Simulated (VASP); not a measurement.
**HgSe in VASP: a PBE single point**

Aim: gap, levels, forces and stress of HgSe (zincblende), strained and with displaced atoms at fixed geometry. Runs: PBE. The results are then set beside those of the unnamed code for the same cell.

The runs shown are made with VASP 6.6.1. PAW datasets, plane waves. No spin polarisation and no zero-point or thermal motion.

## 1. Starting point

It is triclinic, P1 (No. 1); conventional cell a = 4.235 Å, b = 4.251 Å, c = 4.268 Å, α = 91.7°, β = 119.3°, γ = 116.4°, 28.49 Å³ an atom. Hg has 4 Se at 2.52–2.79 Å; Se has 4 Hg at 2.52–2.79 Å.

As a file:

```cif
data_structure
_symmetry_space_group_name_H-M 'P 1'
_symmetry_Int_Tables_number 1
_cell_length_a 4.2677
_cell_length_b 4.2973
_cell_length_c 4.4142
_cell_angle_alpha 58.402
_cell_angle_beta 62.002
_cell_angle_gamma 59.263
_cell_volume 56.97
loop_
_atom_site_label
_atom_site_type_symbol
_atom_site_fract_x
_atom_site_fract_y
_atom_site_fract_z
_atom_site_occupancy
Hg1 Hg 0.98020 0.02910 0.99820 1
Se1 Se 0.24620 0.24380 0.23200 1
```

## 2. PBE

The input, INCAR:

```
ENCUT = 520.000000
SIGMA = 0.020000
EDIFF = 1.00e-07
GGA = PE
PREC = Accurate
IBRION = -1
ISIF = 2
ISMEAR = -1
NBANDS = 16
NELM = 120
NSW = 0
LASPH = .TRUE.
LCHARG = .FALSE.
LWAVE = .FALSE.
LREAL = .FALSE.
```

The input, KPOINTS:

```
KPOINTS created by Atomic Simulation Environment
0
Gamma
6 6 6
0 0 0
```

The input, POSCAR:

```
Hg Se
 1.0000000000000000
     0.0012000000000000    2.9733999999999998    3.0613999999999999
     3.0832000000000002    0.0700000000000000    2.9925999999999999
     3.2090999999999998    3.0305000000000000   -0.0559000000000000
 Hg  Se
   1   1
Cartesian
  3.2942209800000000  5.9416087800000001  3.0320695600000001
  1.4964907999999999  1.4521930800000000  1.4703437600000000
```

The run uses the recommended PBE PAW datasets (18 valence electrons a neutral cell).

Run with:

```bash
mpirun -np 1 vasp_std
```

Standard output, without the iteration lines:

```text
POSCAR found type information on POSCAR HgSe
 POSCAR found :  2 types and       2 ions
 LDA part: xc-table for (Slater+PW92), standard interpolation
 POSCAR, INCAR and KPOINTS ok, starting setup
 FFT: planning ... GRIDC
 FFT: planning ... GRID_SOFT
 FFT: planning ... GRID
 WAVECAR not read
 entering main loop
```

OSZICAR:

```text
N       E                     dE             d eps       ncg     rms          rms(c)
DAV:   1     0.112421570632E+03    0.11242E+03   -0.84771E+03  3600   0.100E+03
DAV:   2    -0.198947332239E+00   -0.11262E+03   -0.10518E+03  4336   0.241E+02
DAV:   3    -0.426560314635E+01   -0.40667E+01   -0.40576E+01  4336   0.471E+01
DAV:   4    -0.428247687986E+01   -0.16874E-01   -0.16873E-01  4456   0.313E+00
DAV:   5    -0.428256793302E+01   -0.91053E-04   -0.91053E-04  4456   0.204E-01    0.798E+00
DAV:   6    -0.396931571592E+01    0.31325E+00   -0.51349E-01  5296   0.101E+01    0.620E+00
DAV:   7    -0.395692561842E+01    0.12390E-01   -0.12839E-01  4192   0.254E+00    0.271E+00
DAV:   8    -0.395596719541E+01    0.95842E-03   -0.16078E-02  4136   0.154E+00    0.211E-01
DAV:   9    -0.395580621776E+01    0.16098E-03   -0.16368E-03  4656   0.574E-01    0.744E-02
DAV:  10    -0.395581459917E+01   -0.83814E-05   -0.15240E-04  4552   0.151E-01    0.322E-02
DAV:  11    -0.395583237073E+01   -0.17772E-04   -0.56631E-05  4464   0.754E-02    0.199E-02
DAV:  12    -0.395583046691E+01    0.19038E-05   -0.87017E-06  4080   0.409E-02    0.610E-03
DAV:  13    -0.395583058930E+01   -0.12239E-06   -0.14534E-06  4032   0.779E-03    0.155E-03
DAV:  14    -0.395583059929E+01   -0.99810E-08   -0.15261E-07  4112   0.336E-03
   1 F= -.39558306E+01 E0= -.39557692E+01  d E =-.122848E-03
```

Parts of OUTCAR:

```text
k-points           NKPTS =    112   k-points in BZ     NKDIM =    112   number of bands    NBANDS=     16

   NELECT =      18.0000    total number of electrons

   dimension x,y,z NGX =    32 NGY =   32 NGZ =   36
   dimension x,y,z NGXF=    64 NGYF=   64 NGZF=   72

  energy-cutoff  :      520.00
  volume of cell :       56.97
      direct lattice vectors                 reciprocal lattice vectors
     0.001200000  2.973400000  3.061400000    -0.159248715  0.171586273  0.160056338
     3.083200000  0.070000000  2.992600000     0.165756955 -0.172437583  0.167415888
     3.209100000  3.030500000 -0.055900000     0.152419450  0.165608318 -0.160907649

 k-points in reciprocal lattice and weights: KPOINTS created by Atomic Simulation Env
   0.00000000  0.00000000  0.00000000       0.005
   0.16666667 -0.00000000 -0.00000000       0.009
   0.33333333 -0.00000000 -0.00000000       0.009
   0.50000000 -0.00000000 -0.00000000       0.005
  -0.00000000  0.16666667  0.00000000       0.009
   0.16666667  0.16666667 -0.00000000       0.009
   0.33333333  0.16666667 -0.00000000       0.009
   0.50000000  0.16666667 -0.00000000       0.009
[... 104 more k-points ...]

 E-fermi :   1.6553

 k-point     1 :       0.0000    0.0000    0.0000
  band No.  band energies     occupation
      1     -11.7737      2.00000
      2      -5.6722      2.00000
      3      -5.5094      2.00000
      4      -5.3174      2.00000
      5      -4.7870      2.00000
      6      -4.7621      2.00000
      7       0.5858      2.00000
      8       1.5820      1.95008
      9       1.6012      1.87454
     10       1.7018      0.17815
     11       6.8386      0.00000
     12       7.2761      0.00000
     13       7.5162      0.00000
     14      10.1154      0.00000
     15      12.2857      0.00000
     16      13.1554      0.00000

 k-point     2 :       0.1667   -0.0000   -0.0000
  band No.  band energies     occupation
      1     -11.6575      2.00000
      2      -5.6200      2.00000
      3      -5.4362      2.00000
      4      -5.2781      2.00000
      5      -4.7887      2.00000
      6      -4.7697      2.00000
      7      -0.7340      2.00000
      8       1.1848      2.00000
      9       1.4461      1.99994
     10       2.5301      0.00000
     11       6.7903      0.00000
     12       7.3320      0.00000
     13       7.8184      0.00000
     14      11.0795      0.00000
     15      11.8052      0.00000
     16      12.1856      0.00000

 k-point     3 :       0.3333   -0.0000   -0.0000
  band No.  band energies     occupation
      1     -11.4137      2.00000
      2      -5.4544      2.00000
      3      -5.2359      2.00000
      4      -5.1356      2.00000
      5      -4.7821      2.00000
      6      -4.7380      2.00000
      7      -2.6079      2.00000
      8       0.5937      2.00000
      9       1.0895      2.00000
     10       2.8937      0.00000
     11       7.3934      0.00000
     12       7.9644      0.00000
     13       8.2009      0.00000
     14      10.8192      0.00000
     15      11.9342      0.00000
     16      12.4796      0.00000

 k-point     4 :       0.5000   -0.0000   -0.0000
  band No.  band energies     occupation
      1     -11.2859      2.00000
      2      -5.3688      2.00000
      3      -5.2153      2.00000
      4      -4.7774      2.00000
      5      -4.7232      2.00000
      6      -4.4934      2.00000
      7      -3.8968      2.00000
      8       0.3159      2.00000
      9       0.9229      2.00000
     10       2.8891      0.00000
     11       7.6352      0.00000
     12       8.2445      0.00000
     13       8.7038      0.00000
     14      10.8240      0.00000
     15      12.8702      0.00000
     16      13.6451      0.00000

 k-point     5 :      -0.0000    0.1667    0.0000
  band No.  band energies     occupation
      1     -11.6598      2.00000
      2      -5.6182      2.00000
      3      -5.4755      2.00000
      4      -5.2681      2.00000
      5      -4.7780      2.00000
      6      -4.7631      2.00000
      7      -0.5303      2.00000
      8       1.2358      2.00000
      9       1.3429      2.00000
     10       2.4158      0.00000
     11       6.7585      0.00000
     12       7.1553      0.00000
     13       7.7174      0.00000
     14      11.3320      0.00000
     15      11.4352      0.00000
     16      12.0168      0.00000

 k-point     6 :       0.1667    0.1667   -0.0000
  band No.  band energies     occupation
      1     -11.6228      2.00000
      2      -5.6216      2.00000
      3      -5.4071      2.00000
      4      -5.2675      2.00000
      5      -4.8138      2.00000
      6      -4.7413      2.00000
      7      -0.7597      2.00000
      8       0.8313      2.00000
      9       1.0887      2.00000
     10       3.1117      0.00000
     11       5.9460      0.00000
     12       7.8584      0.00000
     13       8.2372      0.00000
     14      10.3199      0.00000
     15      12.2418      0.00000
     16      12.8811      0.00000

 k-point     7 :       0.3333    0.1667   -0.0000
  band No.  band energies     occupation
      1     -11.4217      2.00000
      2      -5.4720      2.00000
      3      -5.2387      2.00000
      4      -5.1849      2.00000
      5      -4.8043      2.00000
      6      -4.7396      2.00000
      7      -2.1451      2.00000
      8       0.2316      2.00000
      9       0.5557      2.00000
     10       3.8043      0.00000
     11       6.2053      0.00000
     12       7.9956      0.00000
     13       8.8652      0.00000
     14      10.6515      0.00000
     15      12.6373      0.00000
     16      13.5122      0.00000

 k-point     8 :       0.5000    0.1667   -0.0000
  band No.  band energies     occupation
      1     -11.2517      2.00000
      2      -5.3372      2.00000
      3      -5.1862      2.00000
      4      -4.8196      2.00000
      5      -4.7549      2.00000
      6      -4.5799      2.00000
      7      -3.5467      2.00000
      8      -0.2295      2.00000
      9       0.2751      2.00000
     10       3.8927      0.00000
     11       6.8680      0.00000
     12       8.4399      0.00000
     13       8.9248      0.00000
     14      11.4786      0.00000
     15      12.9551      0.00000
     16      13.4505      0.00000

 k-point     9 :      -0.3333    0.1667    0.0000
  band No.  band energies     occupation
      1     -11.2921      2.00000
      2      -5.3986      2.00000
      3      -5.1973      2.00000
      4      -4.9662      2.00000
      5      -4.7767      2.00000
      6      -4.6037      2.00000
      7      -3.0907      2.00000
      8      -0.3003      2.00000
      9       0.5700      2.00000
     10       3.7893      0.00000
     11       7.0930      0.00000
     12       7.8066      0.00000
     13       8.4882      0.00000
     14      11.3454      0.00000
     15      12.6194      0.00000
     16      13.6131      0.00000

 k-point    10 :      -0.1667    0.1667   -0.0000
  band No.  band energies     occupation
      1     -11.4992      2.00000
      2      -5.5493      2.00000
      3      -5.3568      2.00000
      4      -5.1952      2.00000
      5      -4.7940      2.00000
      6      -4.7221      2.00000
      7      -1.5632      2.00000
      8       0.2955      2.00000
      9       1.1086      2.00000
     10       3.2496      0.00000
     11       6.5661      0.00000
     12       7.4798      0.00000
     13       8.0440      0.00000
     14      10.7844      0.00000
     15      12.2301      0.00000
     16      13.0103      0.00000

 k-point    11 :      -0.0000    0.3333   -0.0000
  band No.  band energies     occupation
      1     -11.4234      2.00000
      2      -5.5154      2.00000
      3      -5.4178      2.00000
      4      -4.9789      2.00000
      5      -4.7593      2.00000
      6      -4.7002      2.00000
      7      -2.2840      2.00000
      8       0.8280      2.00000
      9       0.8830      2.00000
     10       2.4766      0.00000
     11       7.1445      0.00000
     12       7.7009      0.00000
     13       8.2440      0.00000
     14      10.7373      0.00000
     15      12.0241      0.00000
     16      12.1759      0.00000

 k-point    12 :       0.1667    0.3333   -0.0000
  band No.  band energies     occupation
      1     -11.4272      2.00000
      2      -5.5213      2.00000
      3      -5.3499      2.00000
      4      -5.1279      2.00000
      5      -4.7838      2.00000
      6      -4.6827      2.00000
      7      -1.8577      2.00000
      8       0.2198      2.00000
      9       0.4887      2.00000
     10       3.5645      0.00000
     11       6.0808      0.00000
     12       7.9857      0.00000
     13       8.4730      0.00000
     14      10.7315      0.00000
     15      12.6179      0.00000
     16      13.1438      0.00000

[... the tables of k-points 13 to 112 left out ...]

  Total        1.4048524      1.8100464      1.7540009     -0.1025360      1.0198180      0.6648948
  in kB       39.5063510     50.9009537     49.3248793     -2.8834524     28.6786611     18.6977410
  external PRESSURE =      46.5773947 kB  Pullay stress =       0.0000000 kB

 POSITION                                       TOTAL-FORCE (eV/Angst)
 -----------------------------------------------------------------------------------
      3.29422      5.94161      3.03207        -0.617312     -0.269708     -0.120841
      1.49649      1.45219      1.47034         0.617312      0.269708      0.120841
 -----------------------------------------------------------------------------------
    total drift:                               -0.000002      0.000224     -0.000249

  FREE ENERGIE OF THE ION-ELECTRON SYSTEM (eV)
  ---------------------------------------------------
  free  energy   TOTEN  =        -3.9558305993 eV

  energy  without entropy=       -3.9557077511  energy(sigma->0) =       -3.95576918
```

Hardware: 1 MPI rank of Intel Xeon 6975P-C, shared host.

Gap with PBE: 0.10 eV, direct (Γ) among the points of the k mesh. Pressure: 4.66 GPa, and the largest force is 0.684 eV/Å, on atom 1 (Hg).

## 3. Summary

```
level  gap (eV)  pressure (GPa)  largest force (eV/Å)  unnamed: gap (eV)  unnamed: pressure (GPa)  unnamed: force (eV/Å)
  PBE     0.10*            4.66                 0.684              0.10                    4.36                 0.657
```

A star marks a gap among the mesh's points alone.

What this shows: Spin-orbit coupling is left out, though the cell holds Hg (Z = 80); in an element this heavy it can shift bands and gaps by tenths of an eV. Forces up to 0.68 eV/Å (PBE) show atoms off their equilibrium places at that level. Each program uses its own PAW datasets and cutoff. VASP's cell holds 18 valence electrons and the unnamed code's 36.

Cost: the PBE single point behind this (2 atoms in its input) took 34 s of wall time on one MPI rank of Intel Xeon 6975P-C. The machine was shared, so the time is rough.
